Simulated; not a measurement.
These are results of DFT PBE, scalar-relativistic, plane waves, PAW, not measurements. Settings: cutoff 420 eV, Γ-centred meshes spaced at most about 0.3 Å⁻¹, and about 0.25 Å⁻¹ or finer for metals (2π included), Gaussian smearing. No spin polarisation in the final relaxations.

Temperature and zero-point effects are left out.

Compare these two cells of TaAl2N3, each relaxed at this level.

A.

```yaml
crystal:
  lattice:
    - [2.88447, 0.00000, 0.00000]
    - [-1.44223, 2.49802, 0.00000]
    - [0.00000, 0.00000, 15.66368]
  atoms:
    - { symbol: Ta, position: [0.00000, 0.00000, 0.50000] }
    - { symbol: Ta, position: [0.00000, 0.00000, 0.00000] }
    - { symbol: Al, position: [0.00000, 0.00000, 0.82812] }
    - { symbol: Al, position: [0.00000, 0.00000, 0.17188] }
    - { symbol: Al, position: [0.00000, 0.00000, 0.32812] }
    - { symbol: Al, position: [0.00000, 0.00000, 0.67188] }
    - { symbol: N, position: [0.33333, 0.66667, 0.90273] }
    - { symbol: N, position: [0.33333, 0.66667, 0.25000] }
    - { symbol: N, position: [0.33333, 0.66667, 0.59727] }
    - { symbol: N, position: [0.66667, 0.33333, 0.09727] }
    - { symbol: N, position: [0.66667, 0.33333, 0.40273] }
    - { symbol: N, position: [0.66667, 0.33333, 0.75000] }
```

B.

```yaml
crystal:
  lattice:
    - [2.89794, 0.00000, 0.00000]
    - [-1.44897, 2.50969, 0.00000]
    - [0.00000, 0.00000, 7.61612]
  atoms:
    - { symbol: Ta, position: [0.00000, 0.00000, 0.00000] }
    - { symbol: Al, position: [0.33333, 0.66667, 0.65455] }
    - { symbol: Al, position: [0.66667, 0.33333, 0.34545] }
    - { symbol: N, position: [0.66667, 0.33333, 0.80340] }
    - { symbol: N, position: [0.00000, 0.00000, 0.50000] }
    - { symbol: N, position: [0.33333, 0.66667, 0.19660] }
```

Question: Which form is favoured at zero pressure, and by what margin per atom?

Answer: B is lower, by 103 meV/atom. A has space group P6_3/mmc (No. 194), 9.4 Å³/atom and no gap on its mesh; B has Ta and Al ordered on rock salt sites, space group P-3m1 (No. 164), 9.2 Å³/atom and no gap. In A, around Ta lie 6 N at 2.26 Å, 2 Al at 2.69 Å and 6 Ta at 2.88 Å; around Al lie 6 N at 2.03–2.07 Å, 1 Al at 2.45 Å and 1 Ta at 2.69 Å; N on a site of symmetry 3m is surrounded by 3 Al at 2.03 Å and 3 Ta at 2.26 Å; 1 more site not described. In B, around Ta lie 6 N at 2.25 Å, 6 Ta at 2.90 Å and 6 Al at 3.12 Å; Al is surrounded by 6 N at 2.02–2.05 Å, 9 Al at 2.89–2.90 Å and 3 Ta at 3.12 Å; around N on a site of symmetry 3m lie 3 Al at 2.02 Å and 3 Ta at 2.25 Å; 1 more site not described. Both come from invented guesses.

These runs have no spin–orbit coupling, which can matter for Ta. Cells relaxed within their symmetry can be saddle points.

Run times: of two of the runs behind this (PBE cell relaxation; inputs of 6 to 12 atoms), the shorter needed 37 s of wall time and the longer 92 s, on one thread of Arm Neoverse V2. Launch command: `dft run input.yaml --threads 1 --pin off --max-ram 2560MiB --backend cpu --events-out ev --progress --plain --runs-dir out`. The hosts were shared with other jobs. The program was a development build.
